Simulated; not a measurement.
## Mg3Au polymorphs, one row open

Computed with DFT PBE, scalar-relativistic, plane waves, PAW. All cells share a 420 eV cutoff and Γ-centred k meshes spaced about 0.3 Å⁻¹ or finer (0.25 for metals, 2π included). No spin polarisation.

All energies are static (0 K, no zero-point motion). Rows are sorted by volume; energies count from the lowest form computed. Coordination counts all near atoms (those within 1.25 times the shortest distance at each site; a plus sign parts nearer from farther groups; a slash parts the counts of unlike sites).

| row | form | source | atoms | coordination | V (Å³/atom) | gap on mesh (eV) | ΔE (meV/atom) |
| --- | --- | --- | --- | --- | --- | --- | --- |
| 1 | TiAl3 (D0_22) type, I4/mmm | invented | 4 | Mg 12, Au 12 | 19.3 | 0 | ? |
| 2 | Pmmn | invented | 8 | Mg 12, Au 12 | 19.4 | 0 | 41 |
| 3 | Ni3Sn (D0_19) type, P6_3/mmc | invented | 8 | Mg 12, Au 12 | 19.4 | 0 | 36 |
| 4 | Cu3Au (L1_2) type, Pm-3m | invented | 4 | Mg 12, Au 12 | 19.4 | 0 | 56 |
| 5 | Na3As type, P6_3/mmc | invented | 8 | Mg 3+6/11, Au 5+6 | 20.5 | 0 | 0 |

The cell of row 1:

```xyz
4
Lattice="-2.1958 2.1958 3.9969 2.1958 -2.1958 3.9969 2.1958 2.1958 -3.9969" Properties=species:S:1:pos:R:3 pbc="T T T"
Mg    0.0000    2.1958    1.9985
Mg    2.1958    0.0000    1.9985
Mg    0.0000    0.0000    3.9969
Au    0.0000    0.0000    0.0000
```

Problem. Estimate the missing energy, and say where the row ranks.

Solution. 73 meV/atom, which puts it above row 4, the highest in the table. Counting all near atoms, row 1 has Mg 12, Au 12 and the lowest form (row 5) has Mg 3+6/11, Au 5+6.

The part of the Crystallography Open Database (COD) at hand lists this formula in space group No. 165, 194; the cells here weren't matched against those entries.

The k mesh leaves some 4 meV/atom of noise in the energy of each metallic cell. Spin–orbit coupling, which can matter for Au, is left out. Cells relaxed within their symmetry can be saddle points. Some structure types and database cells were kept out of the candidates from the start, so a known form may be missing.

Timing: 10 of the runs behind this (PBE cell relaxation; inputs of 4 to 8 atoms) needed 9.7 s to 1.8 min of wall time each (median 34 s), on one thread of AMD EPYC 7R43 (Zen 3). Launch command: `dft run input.yaml --threads 1 --pin off --max-ram 2560MiB --backend cpu --events-out ev --progress --plain --runs-dir out`. The hosts were shared with other jobs. The program was a development build.
